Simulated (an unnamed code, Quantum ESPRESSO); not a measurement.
# silicene, 1 layer: capacitance across a vacuum gap, part 2 of 5

Wanted: the capacitance of silicene, 1 layer by the effective screening medium.

Quantum ESPRESSO 7.5; plane-wave DFT, PBE, GBRV ultrasoft pseudopotentials; geometry by the unnamed code with PAW datasets.

So far. Step 2 (Geometry from the unnamed code): Little changed from the start: no atom moved by 0.005 Å and no cell edge by 0.1 %.

**3. Ground state: charge -0.0389 e**

ESM with bc3 puts vacuum below and a metal electrode at the cell's upper end, z = c/2, which holds the counter charge and sets the zero of potential. tot_charge counts missing electrons, so a negative value adds electrons. The energies and forces that the log prints for charged cells are not used here.

Level of this step: plane-wave DFT, PBE, GBRV ultrasoft pseudopotentials (Quantum ESPRESSO 7.5).

The input, q0.in:

```
&control
  prefix = 'q0'
  outdir = './out'
  pseudo_dir = './pseudo'
  calculation = 'scf'
  tprnfor = .true.
/
&system
  ibrav = 0
  nat = 2
  ntyp = 1
  ecutwfc = 40
  ecutrho = 200
  occupations = 'smearing'
  smearing = 'fd'
  degauss = 0.004
  assume_isolated = 'esm'
  esm_bc = 'bc3'
  tot_charge = -0.0389
/
&electrons
  conv_thr = 1e-08
  mixing_beta = 0.4
  electron_maxstep = 120
  mixing_mode = 'local-TF'
/
ATOMIC_SPECIES
  Si  28.0850  si_pbe_v1.uspp.F.UPF
CELL_PARAMETERS angstrom
  3.86999999997357 0.00000000000000 0.00000000000000
  -1.93499999998679 3.35151831262289 0.00000000000000
  0.00000000000000 0.00000000000000 16.45000000000000
ATOMIC_POSITIONS crystal
  Si  0.666666666667 0.333333333333 0.168693009069
  Si  0.333333333333 0.666666666667 0.196048632269
K_POINTS automatic
  54 54 1 0 0 0
```

The run is started by

```console
$ OMP_NUM_THREADS=1 mpirun -n 4 pw.x -nk 4 -in q0.in > q0.out
```

Output:

```text
Program PWSCF v.7.5 starts
[citation notice left out]

     Parallel version (MPI & OpenMP), running on       4 processor cores
     Number of MPI processes:                 4
     Threads/MPI process:                     1

     MPI processes distributed on     1 nodes
[...]
Current dimensions of program PWSCF are:
     Max number of different atomic species (ntypx) = 10
     Max number of k-points (npk) =  40000
     Max angular momentum in pseudopotentials (lmaxx) =  4
     Message from routine setup:
     using ibrav=0 with symmetry is DISCOURAGED, use correct ibrav instead

     K-points division:     npool     =       4
     Subspace diagonalization in iterative solution of the eigenvalue problem:
     a serial algorithm will be used

     G-vector sticks info
     --------------------
     sticks:   dense  smooth     PW     G-vecs:    dense   smooth      PW
     Sum         745     583    169                68959    49151    7869

     Using Slab Decomposition

     bravais-lattice index     =            0
     lattice parameter (alat)  =       7.3132  a.u.
     unit-cell volume          =    1439.8428 (a.u.)^3
     number of atoms/cell      =            2
     number of atomic types    =            1
     number of electrons       =         8.04
     number of Kohn-Sham states=            8
     kinetic-energy cutoff     =      40.0000  Ry
     charge density cutoff     =     200.0000  Ry
     scf convergence threshold =      1.0E-08
     mixing beta               =       0.4000
     number of iterations used =            8  local-TF  mixing
     Exchange-correlation= SLA  PW   PBE  PBE
                           (   1   4   3   4   0   0   0)

     Effective Screening Medium Method
     =================================
     Boundary Conditions: Vacuum-Slab-Metal
     total charge in unit cell        =  -0.0389
     grid points for fit at edges     =        4

     celldm(1)=   7.313240  celldm(2)=   0.000000  celldm(3)=   0.000000
     celldm(4)=   0.000000  celldm(5)=   0.000000  celldm(6)=   0.000000

     crystal axes: (cart. coord. in units of alat)
               a(1) = (   1.000000   0.000000   0.000000 )
               a(2) = (  -0.500000   0.866025   0.000000 )
               a(3) = (   0.000000   0.000000   4.250646 )

     reciprocal axes: (cart. coord. in units 2 pi/alat)
               b(1) = (  1.000000  0.577350 -0.000000 )
               b(2) = (  0.000000  1.154701  0.000000 )
               b(3) = (  0.000000 -0.000000  0.235258 )

     PseudoPot. # 1 for Si read from file:
     ./pseudo/si_pbe_v1.uspp.F.UPF
     Pseudo is Ultrasoft + core correction, Zval =  4.0
     Generated by new atomic code, or converted to UPF format
     Using radial grid of  899 points,  6 beta functions with:
                l(1) =   0
                l(2) =   0
                l(3) =   1
                l(4) =   1
                l(5) =   2
                l(6) =   2
     Q(r) pseudized with  8 coefficients,  rinner =    0.900   0.900   0.900
                                                       0.900   0.900

     atomic species   valence    mass     pseudopotential
     Si                4.00    28.08500     Si( 1.00)

      6 Sym. Ops. (no inversion) found

   Cartesian axes

     site n.     atom                  positions (alat units)
         1        Si     tau(   1) = (   0.5000000   0.2886751   0.7170543  )
         2        Si     tau(   2) = (  -0.0000000   0.5773503   0.8333333  )

     number of k points=   271  Fermi-Dirac smearing, width (Ry)=  0.0040

     Number of k-points >= 100: set verbosity='high' to print them.

     Dense  grid:    68959 G-vectors     FFT dimensions: (  36,  36, 144)

     Smooth grid:    49151 G-vectors     FFT dimensions: (  30,  30, 125)

     Initial potential from superposition of free atoms

     starting charge       7.9987, renormalised to       8.0389

     negative rho (up, down):  5.769E-04 0.000E+00
     Starting wfcs are    8 randomized atomic wfcs

     Self-consistent Calculation

     iteration #  1     ecut=    40.00 Ry     beta= 0.40
     Davidson diagonalization with overlap
     ethr =  1.00E-02,  avg # of iterations =  7.6

     Threshold (ethr) on eigenvalues was too large:
     Diagonalizing with lowered threshold

     Davidson diagonalization with overlap
     c_bands:  1 eigenvalues not converged
     c_bands:  1 eigenvalues not converged
     c_bands:  1 eigenvalues not converged
     c_bands:  1 eigenvalues not converged
     c_bands:  1 eigenvalues not converged
     c_bands:  1 eigenvalues not converged
     c_bands:  1 eigenvalues not converged
     c_bands:  1 eigenvalues not converged
     c_bands:  1 eigenvalues not converged
     c_bands:  1 eigenvalues not converged
     c_bands:  1 eigenvalues not converged
     c_bands:  1 eigenvalues not converged
     c_bands:  1 eigenvalues not converged
     c_bands:  1 eigenvalues not converged
     c_bands:  1 eigenvalues not converged
     c_bands:  1 eigenvalues not converged
     c_bands:  1 eigenvalues not converged
     c_bands:  1 eigenvalues not converged
     c_bands:  1 eigenvalues not converged
     c_bands:  1 eigenvalues not converged
     c_bands:  1 eigenvalues not converged
     ethr =  2.67E-04,  avg # of iterations = 15.3

     negative rho (up, down):  2.140E-04 0.000E+00

     total energy              =     -19.11694338 Ry
     estimated scf accuracy    <       0.05764702 Ry

     iteration #  2     ecut=    40.00 Ry     beta= 0.40
[...]
negative rho (up, down):  5.417E-06 0.000E+00

[...]
total energy              =     -19.10681073 Ry
     estimated scf accuracy    <       0.03367860 Ry

     iteration #  3     ecut=    40.00 Ry     beta= 0.40
[...]
negative rho (up, down):  3.780E-07 0.000E+00

[...]
total energy              =     -19.10698250 Ry
     estimated scf accuracy    <       0.00428591 Ry

     iteration #  4     ecut=    40.00 Ry     beta= 0.40
[...]
c_bands:  1 eigenvalues not converged
     c_bands:  1 eigenvalues not converged
     c_bands:  1 eigenvalues not converged
     c_bands:  1 eigenvalues not converged
     c_bands:  1 eigenvalues not converged
     c_bands:  1 eigenvalues not converged
[...]
c_bands:  2 eigenvalues not converged
     c_bands:  1 eigenvalues not converged
     c_bands:  2 eigenvalues not converged
     c_bands:  2 eigenvalues not converged
     c_bands:  1 eigenvalues not converged
     c_bands:  1 eigenvalues not converged
     c_bands:  1 eigenvalues not converged
     c_bands:  1 eigenvalues not converged
     c_bands:  1 eigenvalues not converged
     c_bands:  1 eigenvalues not converged
     c_bands:  1 eigenvalues not converged
     c_bands:  1 eigenvalues not converged
     c_bands:  1 eigenvalues not converged
     c_bands:  1 eigenvalues not converged
     c_bands:  2 eigenvalues not converged
     c_bands:  1 eigenvalues not converged
     c_bands:  2 eigenvalues not converged
     c_bands:  2 eigenvalues not converged
     c_bands:  2 eigenvalues not converged
     c_bands:  2 eigenvalues not converged
     c_bands:  1 eigenvalues not converged
     c_bands:  2 eigenvalues not converged
[...]
negative rho (up, down):  1.103E-03 0.000E+00

[...]
total energy              =     -19.10945794 Ry
     estimated scf accuracy    <       0.00013300 Ry

     iteration # 10     ecut=    40.00 Ry     beta= 0.40
[...]
c_bands:  1 eigenvalues not converged
     c_bands:  1 eigenvalues not converged
     c_bands:  1 eigenvalues not converged
     c_bands:  1 eigenvalues not converged
     c_bands:  1 eigenvalues not converged
     c_bands:  1 eigenvalues not converged
     c_bands:  1 eigenvalues not converged
     c_bands:  1 eigenvalues not converged
     c_bands:  1 eigenvalues not converged
     c_bands:  1 eigenvalues not converged
     c_bands:  1 eigenvalues not converged
     c_bands:  1 eigenvalues not converged
     c_bands:  1 eigenvalues not converged
     c_bands:  1 eigenvalues not converged
     c_bands:  1 eigenvalues not converged
[...]
negative rho (up, down):  8.763E-04 0.000E+00

[...]
total energy              =     -19.10951885 Ry
     estimated scf accuracy    <       0.00009645 Ry

     iteration # 11     ecut=    40.00 Ry     beta= 0.40
[...]
c_bands:  1 eigenvalues not converged
     c_bands:  1 eigenvalues not converged
     c_bands:  2 eigenvalues not converged
     c_bands:  2 eigenvalues not converged
     c_bands:  1 eigenvalues not converged
     c_bands:  1 eigenvalues not converged
     c_bands:  1 eigenvalues not converged
     c_bands:  1 eigenvalues not converged
     c_bands:  1 eigenvalues not converged
     c_bands:  1 eigenvalues not converged
     c_bands:  1 eigenvalues not converged
     c_bands:  1 eigenvalues not converged
     c_bands:  1 eigenvalues not converged
     c_bands:  1 eigenvalues not converged
[...]
negative rho (up, down):  8.924E-04 0.000E+00

[...]
total energy              =     -19.10949739 Ry
     estimated scf accuracy    <       0.00002973 Ry

     iteration # 12     ecut=    40.00 Ry     beta= 0.40
[...]
c_bands:  1 eigenvalues not converged
     c_bands:  1 eigenvalues not converged
     c_bands:  2 eigenvalues not converged
     c_bands:  1 eigenvalues not converged
     c_bands:  1 eigenvalues not converged
     c_bands:  1 eigenvalues not converged
     c_bands:  1 eigenvalues not converged
     c_bands:  1 eigenvalues not converged
     c_bands:  1 eigenvalues not converged
     c_bands:  1 eigenvalues not converged
     c_bands:  1 eigenvalues not converged
[...]
negative rho (up, down):  7.364E-04 0.000E+00

[...]
total energy              =     -19.10943737 Ry
     estimated scf accuracy    <       0.00000491 Ry

     iteration # 13     ecut=    40.00 Ry     beta= 0.40
[...]
c_bands:  1 eigenvalues not converged
     c_bands:  1 eigenvalues not converged
     c_bands:  1 eigenvalues not converged
     c_bands:  1 eigenvalues not converged
[...]
negative rho (up, down):  6.723E-04 0.000E+00

[...]
total energy              =     -19.10941798 Ry
     estimated scf accuracy    <       0.00000207 Ry

     iteration # 14     ecut=    40.00 Ry     beta= 0.40
[...]
c_bands:  1 eigenvalues not converged
     c_bands:  1 eigenvalues not converged
[...]
negative rho (up, down):  7.313E-04 0.000E+00

[...]
total energy              =     -19.10939246 Ry
     estimated scf accuracy    <       0.00000169 Ry

     iteration # 15     ecut=    40.00 Ry     beta= 0.40
[...]
negative rho (up, down):  7.187E-04 0.000E+00

[...]
total energy              =     -19.10939627 Ry
     estimated scf accuracy    <       0.00000009 Ry

     iteration # 16     ecut=    40.00 Ry     beta= 0.40
[...]
c_bands:  1 eigenvalues not converged
     c_bands:  1 eigenvalues not converged
     c_bands:  2 eigenvalues not converged
[...]
negative rho (up, down):  7.117E-04 0.000E+00

[...]
total energy              =     -19.10939703 Ry
     estimated scf accuracy    <       0.00000005 Ry

     iteration # 17     ecut=    40.00 Ry     beta= 0.40
[...]
c_bands:  1 eigenvalues not converged
[...]
negative rho (up, down):  7.177E-04 0.000E+00

[...]
total energy              =     -19.10939789 Ry
     estimated scf accuracy    <       0.00000004 Ry

     iteration # 18     ecut=    40.00 Ry     beta= 0.40
[...]
c_bands:  1 eigenvalues not converged
     c_bands:  1 eigenvalues not converged
[...]
negative rho (up, down):  7.135E-04 0.000E+00

[...]
total energy              =     -19.10939607 Ry
     estimated scf accuracy    <       0.00000007 Ry

     iteration # 19     ecut=    40.00 Ry     beta= 0.40
[...]
c_bands:  1 eigenvalues not converged
[...]
negative rho (up, down):  7.175E-04 0.000E+00

[...]
total energy              =     -19.10939463 Ry
     estimated scf accuracy    <       0.00000003 Ry

     iteration # 20     ecut=    40.00 Ry     beta= 0.40
[...]
c_bands:  1 eigenvalues not converged
[...]
negative rho (up, down):  7.317E-04 0.000E+00

[...]
End of self-consistent calculation

     Number of k-points >= 100: set verbosity='high' to print the bands.

     the Fermi energy is    -2.4062 ev

!    total energy              =     -19.10939416 Ry
     estimated scf accuracy    <          7.2E-09 Ry
     smearing contrib. (-TS)   =      -0.00019233 Ry
     internal energy E=F+TS    =     -19.10920184 Ry

     The total energy is F=E-TS. E is the sum of the following terms:
     one-electron contribution =    -314.43159703 Ry
     hartree contribution      =     158.20723267 Ry
     xc contribution           =      -8.47477020 Ry
     ewald contribution        =     145.58993272 Ry

     convergence has been achieved in  20 iterations

     negative rho (up, down):  7.317E-04 0.000E+00

     Forces acting on atoms (cartesian axes, Ry/au):

     atom    1 type  1   force =     0.00000000    0.00000000   -0.00002242
     atom    2 type  1   force =     0.00000000    0.00000000    0.00045261

     Total force =     0.000453     Total SCF correction =     0.000003

[...]
=------------------------------------------------------------------------------=
   JOB DONE.
=------------------------------------------------------------------------------=
[...]
```

Numbers from this step:

* Fermi energy: -2.406 eV
* vacuum line at the lower end of the cell, over the Fermi level: 4.330 eV
* slope of the potential above: -0.5411 eV/Å
* vacuum line at the upper end of the cell, over the Fermi level: 2.407 eV

Electrostatic potential energy of an electron; zero at the Fermi level. Table of potential energy, planar mean by z:

z (Å), potential energy, planar mean (eV) and a bar from the least value:
```
     -8.0        4.3 ##############################
     -7.5        4.3 ##############################
     -7.0        4.3 ##############################
     -6.5        4.3 ##############################
     -6.0        4.3 ##############################
     -5.5        4.3 ##############################
     -5.0        4.3 ##############################
     -4.5        4.3 ##############################
     -4.0        4.3 ##############################
     -3.5        4.3 ##############################
     -3.0        4.3 ##############################
     -2.5        4.3 ##############################
     -2.0        4.3 ##############################
     -1.5        4.3 ##############################
     -1.0        4.3 ##############################
     -0.5        4.3 ##############################
      0.0        4.3 ##############################
      0.5        4.2 ##############################
      1.0        4.0 #############################
      1.5        3.0 ############################
      2.0       -0.5 ######################
      2.5       -9.1 #########
      3.0      -14.8 
      3.5       -9.0 #########
      4.0       -0.5 ######################
      4.5        2.9 ############################
      5.0        3.7 #############################
      5.5        3.8 #############################
      6.0        3.6 #############################
      6.5        3.3 ############################
      7.0        3.1 ############################
      7.5        2.8 ############################
      8.0        2.5 ###########################
```

The run needed 20 iterations to bring the estimated error under 1e-08 Ry.

Inside the slab this potential holds the local part of the pseudopotentials, which can be repulsive at the nuclei; only its value in the vacuum has a meaning of its own.

Gauss's law asks for a slope of 180.95 q/A = -0.543 eV/Å in the gap; the run gives -0.541.

**4. SCF with pw.x: charge -0.0195 e**

The charge is stepped; where the run before has converged, its density is the start.

q1.in is the input of step 3 with these lines changed:

```diff
@@ -1,3 +1,3 @@
 &control
-  prefix = 'q0'
+  prefix = 'q1'
   outdir = './out'
@@ -18,3 +18,3 @@
   esm_bc = 'bc3'
-  tot_charge = -0.0389
+  tot_charge = -0.0195
 /
@@ -25,2 +25,3 @@
   mixing_mode = 'local-TF'
+  startingpot = 'file'
 /
```

The run is started by

```console
$ cp -r out/q0.save out/q1.save
$ OMP_NUM_THREADS=1 mpirun -n 4 pw.x -nk 4 -in q1.in > q1.out
```

Output:

```text
[banner, memory and clock lines left out]
Program PWSCF v.7.5 starts
[...]
Message from routine setup:
[...]
number of electrons       =         8.02
     number of Kohn-Sham states=            8
     kinetic-energy cutoff     =      40.0000  Ry
     charge density cutoff     =     200.0000  Ry
[...]
number of k points=   271  Fermi-Dirac smearing, width (Ry)=  0.0040
[...]
Dense  grid:    68959 G-vectors     FFT dimensions: (  36,  36, 144)
[...]
The initial density is read from file :
[...]
negative rho (up, down):  7.299E-04 0.000E+00
     Starting wfcs are    8 randomized atomic wfcs
[...]
negative rho (up, down):  8.409E-04 0.000E+00
[...]
estimated scf accuracy    <       0.00261318 Ry
[...]
negative rho (up, down):  1.056E-03 0.000E+00
[...]
estimated scf accuracy    <       0.00130097 Ry
[...]
negative rho (up, down):  9.076E-04 0.000E+00
[...]
estimated scf accuracy    <       0.00012785 Ry
[...]
negative rho (up, down):  7.764E-04 0.000E+00
[...]
estimated scf accuracy    <       0.00009811 Ry
[...]
negative rho (up, down):  4.213E-04 0.000E+00
[...]
estimated scf accuracy    <       0.00006878 Ry
[...]
negative rho (up, down):  3.626E-04 0.000E+00
[...]
estimated scf accuracy    <       0.00003382 Ry
[...]
negative rho (up, down):  3.568E-04 0.000E+00
[...]
estimated scf accuracy    <       0.00001679 Ry
[...]
negative rho (up, down):  4.771E-04 0.000E+00
[...]
estimated scf accuracy    <       0.00000720 Ry
[...]
negative rho (up, down):  5.851E-04 0.000E+00
[...]
estimated scf accuracy    <       0.00000372 Ry
[...]
negative rho (up, down):  7.249E-04 0.000E+00
[...]
estimated scf accuracy    <       0.00000120 Ry
[...]
negative rho (up, down):  7.048E-04 0.000E+00
[...]
estimated scf accuracy    <       0.00000258 Ry
[...]
negative rho (up, down):  7.052E-04 0.000E+00
[...]
estimated scf accuracy    <       0.00000079 Ry
[...]
negative rho (up, down):  7.349E-04 0.000E+00
[...]
estimated scf accuracy    <       0.00000208 Ry
[...]
negative rho (up, down):  7.360E-04 0.000E+00
[...]
estimated scf accuracy    <       0.00000004 Ry
[...]
negative rho (up, down):  7.374E-04 0.000E+00
[...]
estimated scf accuracy    <       0.00000002 Ry
[...]
negative rho (up, down):  7.475E-04 0.000E+00
[...]
the Fermi energy is    -3.4374 ev
!    total energy              =     -19.10521158 Ry
     estimated scf accuracy    <          3.4E-09 Ry
     smearing contrib. (-TS)   =      -0.00012101 Ry
     internal energy E=F+TS    =     -19.10509057 Ry
[...]
one-electron contribution =    -313.87377854 Ry
     hartree contribution      =     157.64463323 Ry
     xc contribution           =      -8.46587797 Ry
     ewald contribution        =     145.58993272 Ry
     convergence has been achieved in  16 iterations
     negative rho (up, down):  7.475E-04 0.000E+00
[...]
Total force =     0.000085     Total SCF correction =     0.000011
[...]
```

Numbers from this step:

- Fermi energy: -3.437 eV
- vacuum line at the lower end of the cell, over the Fermi level: 4.409 eV
- slope of the potential above: -0.2709 eV/Å
- vacuum line at the upper end of the cell, over the Fermi level: 3.438 eV

The electrode's potential over the Fermi level goes from 2.407 to 3.438 eV, the far face's from 4.330 to 4.409 eV.

(Continued in part 3 of 5.)

[Logs are printed without paths, hosts, clocks, repeated set-up lines and the standing remarks that a program may print on its own settings, such as how far it seeks lower states.]

[Hosts, paths, dates, database ids (printed as entryN), source tags and the programs' standing remarks are cut or masked in the printed files.]

[Maps of the electrostatic potential energy from the unnamed code leave out the sawtooth potential of an applied field or a dipole correction, so their vacuum need not be flat; planar profiles and work functions include it.]
